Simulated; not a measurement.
Screening candidate structures of LaNiBN

These are results of DFT PBE, scalar-relativistic, plane waves, PAW, not measurements. Each cell gets a short relaxation within its symmetry: 420 eV, a coarse mesh through Γ, smearing of 0.15 eV, at most 16 steps to 0.08 eV/Å and 0.8 GPa. Magnetic atoms start with parallel moments. Energies are free energies per atom, good to about 0.1 eV/atom between metallic cells, end volumes are rough, and groups of ends are read at 0.1 Å.

The candidates are structure types from databases with the species swapped and random cells on Wyckoff sites, with guessed sizes. Not shown: 3 further candidates, unfinished, in doubt or set aside.

| # | made from | sites | V start (Å³/atom) |
| --- | --- | --- | --- |
| 1 | BaAlSiH cell (P3m1) | La 1a; Ni 1b; B 1c; N 1c | 16.7 |
| 2 | random sites (P-1) | La 1e; Ni 1h; B 1b; N 1d | 16.1 |
| 3 | random sites (P4/mmm) | La 1d; Ni 1c; B 1a; N 1b | 16.0 |
| 4 | random sites (Pmm2) | La 1b; Ni 1b; B 1a; N 1d | 18.2 |
| 5 | random sites (P4/mmm) | La 1a; Ni 1b; B 1d; N 1c | 15.0 |
| 6 | random sites (P4_2/mmc) | La 2f; Ni 2c; B 2e; N 2d | 17.1 |
| 7 | random sites (P3m1) | La 1a; Ni 1b; B 1c; N 1a | 14.7 |
| 8 | DyAsRuO cell (Pmmn) | La 2a; Ni 2a; B 2b; N 2b | 13.2 |
| 9 | random sites (Cmmm) | La 2c; Ni 2a; B 2d; N 2b | 14.4 |
| 10 | DyAsRuO cell (Pmmn) | La 2a; Ni 2b; B 2a; N 2b | 13.2 |
| 11 | CaNiBN cell (P4/nmm) | La 2c; Ni 2a; B 2c; N 2c | 13.5 |
| 12 | CeCdAsO cell (P4/nmm) | La 2c; Ni 2c; B 2b; N 2a | 13.5 |
| 13 | random sites (P-6m2) | La 1a; Ni 1c; B 1f; N 1b | 17.3 |
| 14 | random sites (P-1) | La 1g; Ni 1f; B 1a; N 1d | 14.5 |
| 15 | CaNiGeH cell (P4/nmm) | La 2a; Ni 2c; B 2b; N 2c | 15.2 |
| 16 | random sites (P4/mmm) | La 1c; Ni 1b; B 1d; N 1a | 14.2 |
| 17 | random sites (R3m) | La 3a; Ni 3a; B 3a; N 3a | 17.4 |
| 18 | random sites (P-3m1) | La 2c; Ni 2d; B 2d; N 2d | 15.3 |
| 19 | KNaICl cell (P4/mmm) | La 1a; Ni 1d; B 1c; N 1b | 15.6 |

Question: Which candidates end lowest after the short relaxation, and how do the others rank?

Answer: The lowest end has space group P4/nmm (No. 129) and 13.1 Å³/atom; only candidate 11 reaches it. The lowest start before relaxing, candidate 11, is that one.

```tsv
#	E start (eV/atom)	E end (eV/atom)	end group	V end (Å³/atom)	finished	same end as
11	0.05	0.00	P4/nmm	13.1	yes	-
1	1.59	0.47	P3m1	14.8	yes	-
18	2.35	0.58	P-3m1	17.9	stopped early	-
10	1.36	0.62	P4/nmm	16.0	yes	-
8	1.52	0.65	P4/nmm	17.2	yes	-
12	1.93	0.65	P4/nmm	17.1	yes	8
17	0.95	0.70	R3m	15.8	yes	-
14	1.56	1.12	P-1	17.3	stopped early	-
7	2.64	1.17	P3m1	13.9	yes	-
15	3.49	1.19	P4/nmm	13.7	stopped early	-
16	1.38	1.27	P4/mmm	14.7	yes	-
3	1.64	1.34	P4/mmm	16.5	yes	-
5	1.55	1.36	P4/mmm	15.9	yes	3
4	2.63	1.36	Pmm2	16.2	stopped early	-
2	2.24	1.44	P-1	17.7	stopped early	-
19	1.97	1.60	P4/mmm	15.6	yes	-
9	1.74	1.60	Cmmm	15.9	yes	-
6	2.24	1.90	P4_2/mmc	14.3	yes	-
13	2.70	2.59	P-6m2	19.0	yes	-
```

Energies count from the lowest end; groups are read at 0.1 Å. Cells stopped early, at the step cap or the time limit, are upper bounds. Ends are matched loosely, so a merged end can be a slightly distorted copy, and ends listed apart can be strained forms of one structure.

The starting moments died out in the four lowest ends; another start or a finer mesh might hold them. The runs shown took about 37 CPU minutes on Arm Neoverse V1, a shared host. Some candidate types were left out of the draw beforehand, so a known form may be missing.
